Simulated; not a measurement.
ZrO2 on the sites of the anatase structure (relaxed group I4_1/amd) was relaxed with 3 functionals, cell and atoms free, the symmetry of the start kept (meshes: PBE 8×8×8, r2SCAN 8×8×8, PBEsol 8×8×8). Note: simulated data, non-magnetic, for a generated structure that need not be the stable one.

The PBEsol result:
```
Zr O
1.0
    -1.99937    1.99937    5.32545
     1.99937   -1.99937    5.32545
     1.99937    1.99937   -5.32545
Zr O
2 4
Direct
  0.00000 0.00000 0.00000
  0.75000 0.25000 0.50000
  0.95139 0.45139 0.50000
  0.20139 0.20139 0.00000
  0.54861 0.04861 0.50000
  0.79861 0.79861 0.00000
```

It is tetragonal, I4_1/amd (No. 141); conventional cell a = 3.999 Å, c = 10.651 Å, 14.19 Å³ an atom. Zr is surrounded by 6 O at 2.07–2.14 Å; O is surrounded by 3 Zr at 2.07–2.14 Å.

**Question.** Order the functionals by the relaxed volume, smallest first.
A. r2SCAN
B. PBE
C. PBEsol

**Answer.** C (14.19 Å³/atom), A (14.36 Å³/atom), B (14.57 Å³/atom).

**Question.** What lattice does PBE give?

**Answer.** a = 4.031 Å, c = 10.760 Å; the volume differs by +2.7 % from PBEsol's. Zr is surrounded by 6 O at 2.08–2.16 Å; O is surrounded by 3 Zr at 2.08–2.16 Å.

**Question.** What lattice does r2SCAN give?

**Answer.** a = 4.014 Å, c = 10.695 Å; the volume differs by +1.2 % from PBEsol's. Zr is surrounded by 6 O at 2.07–2.15 Å; O is surrounded by 3 Zr at 2.07–2.15 Å.

**Question.** Held at the r2SCAN cell, what mean stress does PBE find, and does its sign point to its own minimum?

**Answer.** Yes. PBE +2.70 GPa, and its relaxed volume is +1.5 % from r2SCAN's. Compression counts positive, so a positive stress asks for a larger cell.

Wall time of the runs with 6 atoms in the input: PBE band structure, 7.1 s; PBEsol relaxation, 20 s; r2SCAN relaxation, 22 s; PBE relaxation, 26 s. They ran on 2 threads of AMD EPYC 7R13 (Zen 3). Launch command: `dft run input.yaml --threads 2 --pin off --max-ram 20275MiB --backend cpu --events-out ev --progress --plain --runs-dir out`. This isn't a like-for-like benchmark. The hosts were shared, and the program was a development build.
